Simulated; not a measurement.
Theory: DFT PBE, scalar-relativistic, plane waves, PAW. The final run on the 8-atom cell used 420 eV, a Γ-centred 6×6×2 mesh, 0.02 eV smearing and no spin polarisation.

Energies over the elements count from the elements' standard structures at the same level, with no fitted energy shifts.

Q: Suggest a trial structure for a tetragonal semiconductor with formula Mg3ZnTe4, with a gap near 1.8 eV, a formation energy near −0.77 eV/atom and about 33 Å³ per atom, in a cell of 8 atoms.

A: Mg3ZnTe4, space group P-4m2 (No. 115). Around Mg on a site of symmetry 2mm lie 4 Te at 2.81 Å; Mg on a site of symmetry -4m2 is surrounded by 4 Te at 2.81 Å; around Zn lie 4 Te at 2.71 Å; Te on its first site is surrounded by 4 Mg at 2.81 Å; 1 more site not described.

```
Mg Zn Te
1.0
     4.53318    0.00000    0.00000
     0.00000    4.53318    0.00000
     0.00000    0.00000   12.92369
Mg Zn Te
3 1 4
Direct
  0.00000 0.00000 0.75663
  0.50000 0.50000 0.50000
  0.00000 0.00000 0.24337
  0.50000 0.50000 0.00000
  0.50000 0.00000 0.62834
  0.00000 0.50000 0.37166
  0.50000 0.00000 0.11486
  0.00000 0.50000 0.88514
```

* Volume per atom: 33.20 Å³
* Density: 4.06 g/cm³
* Formation energy: −0.768 eV/atom
* Gap on the 6×6×2 mesh of the 8-atom cell: 1.82 eV

The cell was found from a structure generator's guess, not taken from experiment. Other answers may fit too; this one was computed.

These runs have no spin–orbit coupling, which can matter for Te. Kohn–Sham gaps at this level usually fall short of measured ones. The missing spin–orbit coupling can work the other way here. The reference form of Te is held partly by dispersion forces, which this level lacks. A later test with randomly moved atoms came back to the same energy, though modes that don't fit the test's cell weren't probed.

Wall-clock times with 8 atoms in the input, where recorded: PBE single point, 3.9 s; PBE cell relaxation, 20 s. They ran on 4 threads of Arm Neoverse V2. Launch command: `dft run input.yaml --threads 4 --pin off --max-ram 8192MiB --backend cpu --events-out ev --progress --plain --runs-dir out`. This isn't a like-for-like benchmark. The hosts were shared, and the program was a development build.
